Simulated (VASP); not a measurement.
A run of VASP 6.6.1:

The input INCAR:

```
ALGO     = Normal         # electronic algorithm
EDIFF    = 1E-6           # SCF threshold, eV
EDIFFG   = -0.02          # ionic threshold
ENCUT    = 520            # plane-wave cutoff, eV
GGA      = PE             # functional
IBRION   = 2              # ionic algorithm
ISIF     = 2              # what is computed and relaxed
ISMEAR   = 1              # smearing method
LASPH    = True           # aspherical terms in the spheres
LCHARG   = False          # write CHGCAR
LREAL    = False          # projectors in reciprocal space
LWAVE    = False          # write WAVECAR
NCORE    = 4            
NELM     = 100            # most SCF steps
NSW      = 30             # ionic steps
PREC     = Accurate       # precision mode
SIGMA    = 0.1            # smearing width, eV
```

KPOINTS

```
k-points
0
Gamma
  12 12 1
```

File POSCAR:

```
Nb
1.0
    3.3100000000      0.0000000000      0.0000000000
    0.0000000000      3.3100000000      0.0000000000
    0.0000000000      0.0000000000     31.5500000000
Nb
11
Direct
    0.0000000000      0.0000000000      0.2377179100
    0.5000000000      0.5000000000      0.2901743300
    0.0000000000      0.0000000000      0.3426307400
    0.5000000000      0.5000000000      0.3950871600
    0.0000000000      0.0000000000      0.4475435800
    0.5000000000      0.5000000000      0.5000000000
    0.0000000000      0.0000000000      0.5524564200
    0.5000000000      0.5000000000      0.6049128400
    0.0000000000      0.0000000000      0.6573692600
    0.5000000000      0.5000000000      0.7098256700
    0.0000000000      0.0000000000      0.7622820900
```

Potentials or basis: VASP PAW PBE potentials, release 64 (Nb_sv).

Command:

```console
$ cat potpaw_PBE.64/Nb_sv/POTCAR > POTCAR
$ mpirun -np 8 vasp_std > vasp.out
```

Hardware: 8 MPI ranks on Intel(R) Xeon(R) Platinum 8559C (Emerald Rapids) (shared host).

Q: How long does it take, and how much memory?

A: Wall time 43 min on 8 MPI ranks on Intel(R) Xeon(R) Platinum 8559C (Emerald Rapids) (shared host), peak memory 0.2 GiB a rank. Counts: scf iterations 207, k points 28, ion steps 16.
